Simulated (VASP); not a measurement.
# BN in VASP: single point with PBE0

Aim: the single point of BN with PBE0.

Program: VASP 6.6.1. These are calculated values, not measurements. Logs are shortened: lines on timing, memory, paths and dates and some standing lists are left out, and cuts for length are marked.

## (1) The cell of the first run

The cell holds a slab with vacuum, 2 atoms: a = 2.511 Å, b = 2.511 Å, c = 23.200 Å, α = 90.00°, β = 90.00°, γ = 120.00°.

## (2) Single point, PBE0

The input, POSCAR:

```
BN
1.0
    2.5113596671      0.0000000000      0.0000000000
   -1.2556798335      2.1749012698      0.0000000000
    0.0000000000      0.0000000000     23.2000000000
B N
1 1
Direct
    0.3333333333      0.6666666667      0.4999996742
    0.6666666667      0.3333333333      0.5000003258
```

The input, INCAR.step1:

```
SYSTEM = BN
  ALGO = Normal
  DIPOL = 0.5 0.5 0.500
  EDIFF = 1E-5
  ENCUT = 520
  GGA = PE
  IDIPOL = 3
  ISIF = 2
  ISMEAR = 0
  LASPH = .True.
  LCHARG = .False.
  LDIPOL = .True.
  LREAL = .False.
  LUSENCCL = .False.
  LWAVE = .True.
  NBANDS = 11
  NELM = 60
  PREC = Accurate
  SIGMA = 0.01
```

The input, INCAR.step2:

```
SYSTEM = BN
  AEXX = 0.25
  ALGO = Normal
  DIPOL = 0.5 0.5 0.500
  EDIFF = 1E-7
  ENCUT = 520
  GGA = PE
  IDIPOL = 3
  ISIF = 2
  ISMEAR = 0
  ISTART = 1
  LASPH = .True.
  LCHARG = .False.
  LDIPOL = .True.
  LHFCALC = .True.
  LREAL = .False.
  LUSENCCL = .False.
  LWAVE = .False.
  NBANDS = 11
  NELM = 60
  PREC = Accurate
  PRECFOCK = Normal
  SIGMA = 0.01
```

The input, KPOINTS:

```
k-points
0
Gamma
  9 9 1
  0 0 0
```

Potentials or basis: VASP PAW PBE potentials, release 64 (B, N).

Run with:

```
$ cat potpaw_PBE.64/B/POTCAR potpaw_PBE.64/N/POTCAR > POTCAR
$ cp INCAR.step1 INCAR
$ mpirun -np 1 vasp_std > vasp.out
$ cp INCAR.step2 INCAR
$ mpirun -np 1 vasp_std > vasp.out
```

OUTCAR:

```text
SYSTEM = BN
   AEXX = 0.25
   EDIFF = 1E-7
   ENCUT = 520
   GGA = PE
   ISIF = 2
   ISMEAR = 0
   ISTART = 1
   LASPH = .True.
   LHFCALC = .True.
   LREAL = .False.
   NELM = 60
   PREC = Accurate
   PRECFOCK = Normal

 ion  position               nearest neighbor table
   1  0.333  0.667  0.500-   2 1.45   2 1.45   2 1.45
   2  0.667  0.333  0.500-   1 1.45   1 1.45   1 1.45

  LATTYP: Found a hexagonal cell.
 ALAT       =     2.5113596671
 C/A-ratio  =     9.2380236507

  Lattice vectors:

 A1 = (   2.5113596671,   0.0000000000,   0.0000000000)
 A2 = (  -1.2556798335,   2.1749012698,   0.0000000000)
 A3 = (   0.0000000000,   0.0000000000,  23.2000000000)

Analysis of symmetry for initial positions (statically):
=====================================================================
 Subroutine PRICEL returns:
 Original cell was already a primitive cell.

 Routine SETGRP: Setting up the symmetry group for a
 hexagonal supercell.

 Subroutine GETGRP returns: Found 12 space group operations
 (whereof 12 operations were pure point group operations)
 out of a pool of 24 trial point group operations.

The static configuration has the point symmetry D_3h.

Analysis of symmetry for dynamics (positions and initial velocities):
=====================================================================
 Subroutine PRICEL returns:
 Original cell was already a primitive cell.

 Routine SETGRP: Setting up the symmetry group for a
 hexagonal supercell.

 Subroutine GETGRP returns: Found 12 space group operations
 (whereof 12 operations were pure point group operations)
 out of a pool of 24 trial point group operations.

The dynamic configuration has the point symmetry D_3h.

 Subroutine INISYM returns: Found 12 space group operations
 (whereof 12 operations are pure point group operations),
 and found     1 'primitive' translations

----------------------------------------------------------------------------------------

                                     Primitive cell

  volume of cell :     126.7175

  direct lattice vectors                    reciprocal lattice vectors
     2.511359667  0.000000000  0.000000000     0.398190675  0.229895493 -0.000000000
    -1.255679833  2.174901270  0.000000000     0.000000000  0.459790986  0.000000000
     0.000000000  0.000000000 23.200000000     0.000000000 -0.000000000  0.043103448

  length of vectors
     2.511359667  2.511359667 23.200000000     0.459790986  0.459790986  0.043103448

  position of ions in fractional coordinates (direct lattice)
     0.333333333  0.666666667  0.499999674
     0.666666667  0.333333333  0.500000326

  ion indices of the primitive-cell ions
   primitive index   ion index
                 1           1
                 2           2

----------------------------------------------------------------------------------------

 KPOINTS: k-points

Automatic generation of k-mesh.
 Grid dimensions read from file:
 generate k-points for:    9    9    1

 Generating k-lattice:

  Cartesian coordinates                     Fractional coordinates (reciprocal lattice)
     0.044243408  0.025543944 -0.000000000     0.111111111  0.000000000  0.000000000
     0.000000000  0.051087887  0.000000000     0.000000000  0.111111111  0.000000000
     0.000000000 -0.000000000  0.043103448     0.000000000  0.000000000  1.000000000

  Length of vectors
     0.051087887  0.051087887  0.043103448

  Shift w.r.t. Gamma in fractional coordinates (k-lattice)
     0.000000000  0.000000000  0.000000000

 Subroutine IBZKPT returns following result:
 ===========================================

 Found     12 irreducible k-points:

 Following reciprocal coordinates:
            Coordinates               Weight
  0.000000  0.000000  0.000000      1.000000
  0.111111  0.000000  0.000000      6.000000
  0.222222  0.000000  0.000000      6.000000
  0.333333  0.000000  0.000000      6.000000
  0.444444  0.000000  0.000000      6.000000
  0.111111  0.111111  0.000000      6.000000
  0.222222  0.111111  0.000000     12.000000
  0.333333  0.111111  0.000000     12.000000
  0.444444  0.111111  0.000000      6.000000
  0.222222  0.222222  0.000000      6.000000
  0.333333  0.222222  0.000000     12.000000
  0.333333  0.333333  0.000000      2.000000
   k-points           NKPTS =     12   k-points in BZ     NKDIM =     81   number of bands    NBANDS=     11
   number of dos      NEDOS =    301   number of ions     NIONS =      2
   total plane-waves  NPLWV =  72000
   dimension x,y,z NGX =    20 NGY =   20 NGZ =  180
   dimension x,y,z NGXF=    40 NGYF=   40 NGZF=  360
   ions per type =               1   1
   NGX,Y,Z   is equivalent  to a cutoff of  13.24, 13.24, 12.90 a.u.
   NGXF,Y,Z  is equivalent  to a cutoff of  26.48, 26.48, 25.80 a.u.
 SYSTEM =  BN
   PREC   = accura    normal or accurate (medium, high low for compatibility)
   ISTART =      1    job   : 0-new  1-cont  2-samecut
   ICHARG =      0    charge: 1-file 2-atom 10-const
   ISPIN  =      1    spin polarized calculation?
   LNONCOLLINEAR =      F non collinear calculations
   LSORBIT =      F    spin-orbit coupling
   LASPH  =      T    aspherical Exc in radial PAW
   ENCUT  =  520.0 eV  38.22 Ry    6.18 a.u.   4.67  4.67 43.14*2*pi/ulx,y,z
   NELM   =     60;   NELMIN=  2; NELMDL=  0     # of ELM steps
   EDIFF  = 0.1E-06   stopping-criterion for ELM
   LREAL  =      F    real-space projection
   EDIFFG = 0.1E-05   stopping-criterion for IOM
   NSW    =      0    number of steps for IOM
   IBRION =     -1    ionic relax: 0-MD 1-quasi-New 2-CG
   NFREE  =      0    steps in history (QN), initial steepest desc. (CG)
   ISIF   =      2    stress and relaxation
   ISYM   =      3    0-nonsym 1-usesym 2-fastsym
   POTIM  = 0.5000    time-step for ionic-motion
   TEBEG  =    0.0;   TEEND  =   0.0 temperature during run
   PSTRESS=    0.0 pullay stress
   NELECT =       8.0000    total number of electrons
   NUPDOWN=      -1.0000    fix difference up-down
   EMIN   =  10.00;   EMAX   =-10.00  energy-range for DOS
   EFERMI =   0.00;   METHOD = LEGACY
   ISMEAR =     0;   SIGMA  =   0.01  broadening in eV -4-tet -1-fermi 0-gaus
   EFERMI_NEDOS =   21; number of points for ismear=-14 and -15
   IALGO  =     38    algorithm
   IMIX   =      1    mixing-type and parameters
     AMIX     =   0.40;   BMIX     =  1.00
     AMIX_MAG =   1.60;   BMIX_MAG =  1.00
  volume/ion in A,a.u.               =      63.36       427.57
  Fermi-wavevector in a.u.,A,eV,Ry     =   0.651868  1.231851  5.781541  0.424931
  Thomas-Fermi vector in A             =   1.721605
   LORBIT       =      0    0 simple, 1 ext, 2 COOP (PROOUT), +10 PAW based schemes
   GGA     = PE    functional components
   LHFCALC =     T    Hartree Fock is set to
   PRECFOCK=normal    Normal, Fast or Accurate (Low or Medium for compatibility)
   ENCUT4O =  -1.0   cutoff for four orbital integrals eV
   NKREDX  =     1    reduce k-point grid by
   NKREDY  =     1    reduce k-point grid by
   NKREDZ  =     1    reduce k-point grid by
   AEXX    =    0.2500 exact exchange contribution
   HFSCREEN=    0.0000 screening length (either q_TF or 0.3 A-1)
   HFSCREENC=   0.0000 screening length for correlation (either q_TF or 0.3 A-1)
   ENCUTFOCK=  -1.0 apply spherical cutoff to Coloumb kernel
   IVDW    =     0    specifies the selected vdW correction
   LEPSILON=     F    determine dielectric tensor
   LRPA    =     F    only Hartree local field effects (RPA)
 non-spin polarized calculation
 Gauss-broadening in eV      SIGMA  =   0.01
  energy-cutoff  :      520.00
  volume of cell :      126.72
 maximum number of plane-waves:      3435
 NGX is ok and might be reduce to    20
  NGX = 16; NGY = 16; NGZ =140

 number of electron       8.0000000 magnetization

 dipolmoment           0.000000      0.000000      0.000006 electrons x Angstroem

 Free energy of the ion-electron system (eV)
  ---------------------------------------------------
  ext. energy  EPLUGINS =         0.00000000
  ---------------------------------------------------
  free energy    TOTEN  =       -21.35038329 eV

  energy without entropy =      -21.35038329  energy(sigma->0) =      -21.35038329

 E-fermi :  -5.7772     XC(G=0):  -1.4792

 val. band max:       -5.8320764326   @ k =   0.3333   0.3333   0.0000
 cond. band min:       0.5184433713   @ k =   0.0000   0.0000   0.0000
 fundamental gap:      6.3505198040
 Fermi energy:        -5.7772182996

 k-point     1 :       0.0000    0.0000    0.0000
  band No.  band energies     occupation
      1     -25.2759      2.00000
      2     -11.5536      2.00000
      3      -7.4347      2.00000
      4      -7.4347      2.00000
      5       0.5184      0.00000
      6       1.1258      0.00000
      7       1.1566      0.00000
      8       1.9207      0.00000
      9       2.1933      0.00000
     10       3.4631      0.00000
     11       3.8577      0.00000

 k-point     2 :       0.1111    0.0000    0.0000
  band No.  band energies     occupation
      1     -25.0204      2.00000
      2     -11.2043      2.00000
      3      -8.4739      2.00000
      4      -7.9048      2.00000
      5       0.9219      0.00000
      6       1.5113      0.00000
      7       1.5504      0.00000
      8       2.3027      0.00000
      9       2.5896      0.00000
     10       3.8353      0.00000
     11       4.2560      0.00000

 k-point     3 :       0.2222    0.0000    0.0000
  band No.  band energies     occupation
      1     -24.2816      2.00000
      2     -10.8542      2.00000
      3     -10.1854      2.00000
      4      -8.9124      2.00000
      5       2.0902      0.00000
      6       2.6502      0.00000
      7       2.7266      0.00000
      8       3.4221      0.00000
      9       3.7594      0.00000
     10       4.8651      0.00000
     11       5.4011      0.00000
[... 99 lines left out ...]
 k-point    11 :       0.3333    0.2222    0.0000
  band No.  band energies     occupation
      1     -21.6945      2.00000
      2     -14.8077      2.00000
      3     -12.6135      2.00000
      4      -6.4066      2.00000
      5       1.3841      0.00000
      6       7.7456      0.00000
      7       8.3447      0.00000
      8       8.5894      0.00000
      9       9.0746      0.00000
     10       9.4625      0.00000
     11      10.0641      0.00000

 k-point    12 :       0.3333    0.3333    0.0000
  band No.  band energies     occupation
      1     -21.3439      2.00000
      2     -14.4723      2.00000
      3     -13.8249      2.00000
      4      -5.8321      2.00000
      5       1.0001      0.00000
      6       8.5086      0.00000
      7       9.7825      0.00000
      8      10.7132      0.00000
      9      11.0437      0.00000
     10      11.5921      0.00000
     11      11.6885      0.00000

------------------------ aborting loop because EDIFF is reached ----------------------------------------

 vacuum level on the upper side and lower side of the slab       (xc-potential included)        -0.164        -0.164

  FORCE on cell =-STRESS in cart. coord.  units (eV):
  Direction    XX          YY          ZZ          XY          YZ          ZX
  --------------------------------------------------------------------------------------
  -------------------------------------------------------------------------------------
  Total       -0.7608710     -0.7608710     -0.0241534     -0.0000000      0.0000000     -0.0000000
  in kB       -9.6202236     -9.6202236     -0.3053877     -0.0000000      0.0000000     -0.0000000
  external PRESSURE =      -6.5152783 kB  Pullay stress =       0.0000000 kB

 VOLUME and BASIS-vectors are now :
 -----------------------------------------------------------------------------
  energy-cutoff  :      520.00
  volume of cell :      126.72
      direct lattice vectors                 reciprocal lattice vectors
     2.511359667  0.000000000  0.000000000     0.398190675  0.229895493 -0.000000000
    -1.255679833  2.174901270  0.000000000     0.000000000  0.459790986  0.000000000
     0.000000000  0.000000000 23.200000000     0.000000000 -0.000000000  0.043103448

 POSITION                                       TOTAL-FORCE (eV/Angst)
 -----------------------------------------------------------------------------------
     -0.00000      1.44993     11.59999         0.000000      0.000000      0.000000
      1.25568      0.72497     11.60001         0.000000     -0.000000      0.000000
 -----------------------------------------------------------------------------------
    total drift:                               -0.000000      0.000000     -0.002225

  FREE ENERGIE OF THE ION-ELECTRON SYSTEM (eV)
  ---------------------------------------------------
  free  energy   TOTEN  =       -21.3503832866 eV

  energy  without entropy=      -21.3503832866  energy(sigma->0) =      -21.35038329

 vacuum level on the upper side and lower side of the slab         0.991         0.991
```

It took 19 min on 1 × NVIDIA H100 80GB with 1 thread of AMD EPYC 7R13 (Zen 3), shared host; peak memory 1.2 GiB.

Results:

| Quantity | Value |
| --- | --- |
| Free energy | -21.3504 eV |
| Band gap on the k mesh | 6.35 eV, indirect (least direct gap 6.83 eV) |

Caveat: the PAW data sets were made with another functional, which shifts forces and pressure a little.
